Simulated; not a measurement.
A relaxed cell of In₂O₃ is given with its symmetry left out. The cell was found from a structure generator's guess, not taken from experiment.

Theory: DFT PBE, scalar-relativistic, plane waves, PAW. Cutoff 420 eV, Γ-centred mesh, Gaussian smearing, no spin polarisation.

```yaml
crystal:
  lattice:
    - [1.77444, 1.02447, 6.39204]
    - [-1.77444, 1.02447, 6.39204]
    - [0.00000, -2.04895, 6.39204]
  atoms:
    - { symbol: In, position: [0.63160, 0.63160, 0.63160] }
    - { symbol: In, position: [0.12943, 0.12943, 0.12943] }
    - { symbol: O, position: [0.97336, 0.97336, 0.97336] }
    - { symbol: O, position: [0.74776, 0.74776, 0.74776] }
    - { symbol: O, position: [0.51859, 0.51859, 0.51859] }
```

Formation energies are uncorrected and refer to the elements' standard structures at the same level (O₂ as a molecule).

Q: Find its symmetry and describe it.

A: R3m (No. 160). Conventional cell: a = 3.549 Å, c = 19.176 Å. In on its first site is surrounded by 5 O at 2.06–2.23 Å; In on its second site has 6 O at 2.25–2.31 Å; O on its first site is surrounded by 3 In at 2.06 Å; around O on its second site lie 4 In at 2.23–2.25 Å; 1 more site not described.

Q: How far does it lie from the elements in energy?

A: −1.463 eV/atom. Whether it is stable depends on the other phases of the system, which aren't compared here.

Q: Is it a metal?

A: No, the gap on the 12×12×12 mesh is 0.48 eV.

The last run used a 12×12×12 mesh for its 5-atom cell and Gaussian smearing of 0.02 eV. Kohn–Sham gaps at this level usually fall short of measured ones. A later test with randomly moved atoms came back to the same energy, though modes that don't fit the test's cell weren't probed.

Wall time of the runs with 5 atoms in the input, where recorded: PBE single point, 2.4 s; PBE cell relaxation, 37 s. They ran on one thread of Intel Xeon 6975P-C (Granite Rapids). Launch command: `dft run input.yaml --threads 1 --pin off --max-ram 3072MiB --backend cpu --events-out ev --progress --plain --runs-dir out`. Each time covers all that its run computed. The hosts were shared, so the times are rough. The program was a development build.
